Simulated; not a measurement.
The calculation used DFT PBE, scalar-relativistic, plane waves, PAW. Settings: cutoff 420 eV, Γ-centred meshes spaced at most about 0.3 Å⁻¹, and about 0.25 Å⁻¹ or finer for metals (2π included), Gaussian smearing. No spin polarisation.

These are static total energies at zero pressure.

Task: Order these relaxed structures of PPb2 by energy, lowest first, with the energy over the lowest of them.
A.

```xyz
6
Lattice="0.0000 6.3043 6.3043 6.3043 0.0000 6.3043 6.3043 6.3043 0.0000" Properties=species:S:1:pos:R:3 pbc="T T T"
P     6.3043    6.3043    6.3043
P     9.4564    9.4564    9.4564
Pb    7.8804    7.8804    7.8804
Pb    7.8804    4.7282    4.7282
Pb    4.7282    4.7282    7.8804
Pb    4.7282    7.8804    4.7282
```

B.

```xyz
3
Lattice="5.5316 0.0000 0.0000 -2.7658 4.7905 0.0000 0.0000 0.0000 3.1346" Properties=species:S:1:pos:R:3 pbc="T T T"
P     0.0000    0.0000    0.0000
Pb    2.7658    1.5968    0.0000
Pb    0.0000    3.1937    0.0000
```

C.

```xyz
6
Lattice="4.5115 0.0000 0.0000 0.0000 4.5115 0.0000 0.0000 0.0000 8.1629" Properties=species:S:1:pos:R:3 pbc="T T T"
P     0.0000    2.2558    5.8400
P     2.2558    0.0000    2.3229
Pb    0.0000    0.0000    0.0000
Pb    2.2558    2.2558    0.0000
Pb    0.0000    2.2558    2.9761
Pb    2.2558    0.0000    5.1868
```

D.

```xyz
6
Lattice="3.9487 0.0000 0.0000 0.0000 8.0146 0.0000 0.0000 0.0000 5.5327" Properties=species:S:1:pos:R:3 pbc="T T T"
P     1.9743    6.5100    0.5727
P     0.0000    1.5046    3.3391
Pb    0.0000    4.6015    5.1478
Pb    1.9743    3.4130    2.3814
Pb    1.9743    1.2151    5.3454
Pb    0.0000    6.7995    2.5790
```

E.

```xyz
9
Lattice="8.1608 0.0000 0.0000 -4.0804 7.0675 0.0000 0.0000 0.0000 4.2613" Properties=species:S:1:pos:R:3 pbc="T T T"
P     0.0000    4.7116    0.0000
P     4.0804    2.3558    0.0000
P     0.0000    0.0000    2.1306
Pb    2.1249    0.0000    0.0000
Pb    3.0179    5.2272    0.0000
Pb   -1.0625    1.8402    0.0000
Pb    4.7964    0.0000    2.1306
Pb    1.6822    2.9137    2.1306
Pb   -2.3982    4.1538    2.1306
```

Result: D (0 meV/atom), E (86 meV/atom), C (105 meV/atom), B (323 meV/atom), A (844 meV/atom). Forms: D Pmn2_1; E Fe2P type, P-62m; C P4/nmm; B P6/mmm; A beta-cristobalite type, Fd-3m. Counting P atoms around Pb (those within 1.25 times the shortest such distance or 1.15 times the sum of covalent radii, 1.27 where that leaves under three; a plus sign parts nearer from farther groups; the shortest distance is added where it exceeds 1.18 times the sum of covalent radii; a slash parts the counts of unlike sites): D has Pb 2+1/3; E has Pb 4 from 3.0 Å/5 from 3.3 Å; C has Pb 4 from 3.2 Å/1+4; B has Pb 3 from 3.2 Å; A has Pb 2. Origin: A, B, C and E, invented; D, invented, then shaken at random and relaxed again. Shaken at random and relaxed again, C falls into D, 105 meV/atom lower, so it is a saddle point or a shallow minimum. Even the lowest of the cells shown lies +0.09 eV/atom against the elements.

For metals, differences of a few meV/atom aren't resolved. These runs have no spin–orbit coupling, which can matter for Pb. In P-62m, P6/mmm an odd number of electrons in the primitive cell allows no gap without spin; a larger cell or a magnetic state could open one. Cells without such a test can be saddle points. Some candidate types were left out of the draw beforehand, so a known form may be missing.
